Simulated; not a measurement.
MoP:

```xyz
2
Lattice="1.5933 -2.3627 0.0000 1.5933 2.3627 0.0000 0.0000 0.0000 4.5504" Properties=species:S:1:pos:R:3 pbc="T T T"
Mo    1.5933    0.0000    2.2752
P     0.0000    0.0000    0.0000
```

The cell was built by a generator and needn't be a form met in nature.

```yaml
Program: an electronic-structure code
Task: relaxation of cell and atoms
Functional: HF
Potentials_or_basis: built-in PAW
Cutoff: "420 eV (not typed: the program's choice for these potentials)"
k_mesh: 5 × 5 × 3
Occupations: fermi-dirac, width 0.05 eV
Spin: no spin polarisation
```

At the start: volume 17.13 Å³/atom.

Task: Where does the relaxation end?

Result: It ends after 11 steps and the volume is 15.34 Å³/atom (-10.4 %); space group Cmmm (No. 65, to 0.05 Å).

The path:
| step | energy change (eV) | largest force (eV/Å) | volume (Å³) |
| --- | --- | --- | --- |
| 1 | 0.0000 | 0.0000 | 34.26 |
| 2 | -0.5764 | 0.0000 | 32.43 |
| 3 | -0.9448 | 0.0000 | 30.73 |
| 4 | -1.0623 | 0.0000 | 29.92 |
| 5 | -1.1039 | 0.0000 | 30.28 |
| 6 | -1.1049 | 0.0000 | 30.99 |
| 7 | -1.1067 | 0.0000 | 30.67 |
| 8 | -1.1067 | 0.0000 | 30.68 |
| 9 | -1.1064 | 0.0000 | 30.68 |
| 10 | -1.1064 | 0.0000 | 30.69 |
| 11 | -1.1064 | 0.0000 | 30.69 |

Final structure:
```
Mo P
1.0
     1.71013   -2.35208    0.00000
     1.71013    2.35208    0.00000
     0.00000    0.00000    3.81490
Mo P
1 1
Cartesian
  1.7101 0.0000 1.9074
  0.0000 0.0000 0.0000
```

Caveat: the k mesh is coarse (spacing up to 0.48 Å⁻¹), so the values aren't converged, least of all with exact exchange; the plane-wave basis is chosen anew once the cell has moved, so the energies of steps on either side of that aren't comparable; the PAW data sets come from PBE, with cores solved anew for the run's functional, which leaves a small shift of forces and pressure.

Time and hardware: the HF cell relaxation behind this (2 atoms in its input) took 70 s on one NVIDIA H100 GPU, with 2 threads of AMD EPYC 7R13 (Zen 3). The host was shared, and the program was a development build.
